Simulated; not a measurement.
All numbers below come from an electronic-structure code, DFT PBE, scalar-relativistic, plane waves, PAW. Settings: cutoff 420 eV, Γ-centred meshes spaced at most about 0.3 Å⁻¹, and about 0.25 Å⁻¹ or finer for metals (2π included), Gaussian smearing. No spin polarisation.

Temperature and zero-point effects are left out.

Problem. Which of these relaxed structures of Be₂Si is the lowest in energy?
A.

```
CELL_PARAMETERS angstrom
0.00000 2.64188 2.64188
2.64188 0.00000 2.64188
2.64188 2.64188 0.00000
ATOMIC_POSITIONS crystal
Be 0.75000 0.75000 0.75000
Be 0.25000 0.25000 0.25000
Si 0.00000 0.00000 0.00000
```

B.

```
CELL_PARAMETERS angstrom
-1.75373 1.75373 5.47665
1.75373 -1.75373 5.47665
1.75373 1.75373 -5.47665
ATOMIC_POSITIONS crystal
Be 0.40838 0.40838 0.00000
Be 0.15838 0.65838 0.50000
Be 0.34162 0.84162 0.50000
Be 0.59162 0.59162 0.00000
Si 0.00000 0.00000 0.00000
Si 0.75000 0.25000 0.50000
```

C.

```
CELL_PARAMETERS angstrom
2.38584 0.00000 0.00000
0.00000 2.38584 0.00000
0.00000 0.00000 6.77554
ATOMIC_POSITIONS crystal
Be 0.50000 0.50000 0.15664
Be 0.50000 0.50000 0.84336
Si 0.50000 0.50000 0.50000
```

Solution. A. The next of these, B, lies 0.41 eV/atom higher. Forms: A anti-fluorite type, Fm-3m; B ThSi2 type, I4_1/amd; C P4/mmm. Counting Si atoms around Be (those within 1.25 times the shortest such distance or 1.15 times the sum of covalent radii; the shortest distance is added where it exceeds 1.18 times the sum of covalent radii): A has Be 4; B has Be 6 from 2.5 Å; C has Be 1. C holds Si–Si nets (shortest 2.39 Å) (bonds between like non-metal atoms; other contacts aren't counted). Origin: A, invented, matching a Materials Project cell; B and C, invented. The lowest form computed is the arrangement of A in a distorted form (C2/m), 6 meV/atom below it. Even the lowest of the cells shown lies +0.24 eV/atom against the elements.

Cells relaxed within their symmetry can be saddle points. Some candidate types were left out of the draw beforehand, so a known form may be missing.
